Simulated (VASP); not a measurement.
SnTe: single point with r2SCAN

**The experiment to reproduce.**

A printed reference work, textbook reports, for a bulk crystal of SnTe at 300 K: band gap 0.18 eV (direct).

The system is SnTe.

```
Sn Te
1.0
     0.00000    3.19035    3.19035
     3.19035    0.00000    3.19035
     3.19035    3.19035    0.00000
Sn Te
1 1
Direct
  0.00000 0.00000 0.00000
  0.50000 0.50000 0.50000
```

```
Program                : VASP 6.6.1
Task                   : single point
Functional             : r2SCAN
Potentials or basis    : VASP PAW PBE potentials, release 64 (Sn_d, Te)
Cutoff                 : 550 eV
k mesh                 : 6 × 6 × 6
Occupations            : gaussian, width 0.01 eV
Spin                   : no spin polarisation
Dipole correction      : no
Further INCAR settings : ALGO = Normal; EDIFF = 1e-06; NBANDS = 17
```

```yaml
Pressure: 0.0 GPa
Band_gap_on_the_k_mesh: 0.15 eV
```

Levels at points of the mesh, in eV from the valence-band top:
| k point | band 7 | band 8 | band 9 | band 10 | band 11 | band 12 | band 13 | band 14 |
| --- | --- | --- | --- | --- | --- | --- | --- | --- |
| (0.00, 0.00, 0.00) | -4.89 | -2.37 | -2.37 | -2.37 | 3.36 | 3.36 | 3.36 | 5.05 |
| (0.50, 0.00, 0.00) | -8.59 | -2.01 | -2.01 | 0.00 | 0.15 | 0.35 | 0.35 | 8.13 |
| (0.50, 0.50, 0.00) | -6.73 | -5.70 | -3.92 | -3.92 | 2.47 | 4.94 | 4.94 | 6.43 |

Wall time 72 s on 1 thread of Intel(R) Xeon(R) Processor (Emerald Rapids) (shared host), peak memory 0.22 GiB.

Measured gap of SnTe: 0.18 eV (direct; 300 K; a printed reference work, textbook). This calculation gives 0.15 eV (-0.03 eV). Spin-orbit coupling on Sn, Te is left out. The value is that of r2SCAN on a finite k mesh, which can miss the band edges, without temperature or zero-point motion.

Caveat: semilocal functionals underestimate gaps, and a narrow one can read as zero; the PAW data sets were made with another functional, which shifts forces and pressure a little; spin-orbit coupling is left out, which moves the levels of the heavy elements.
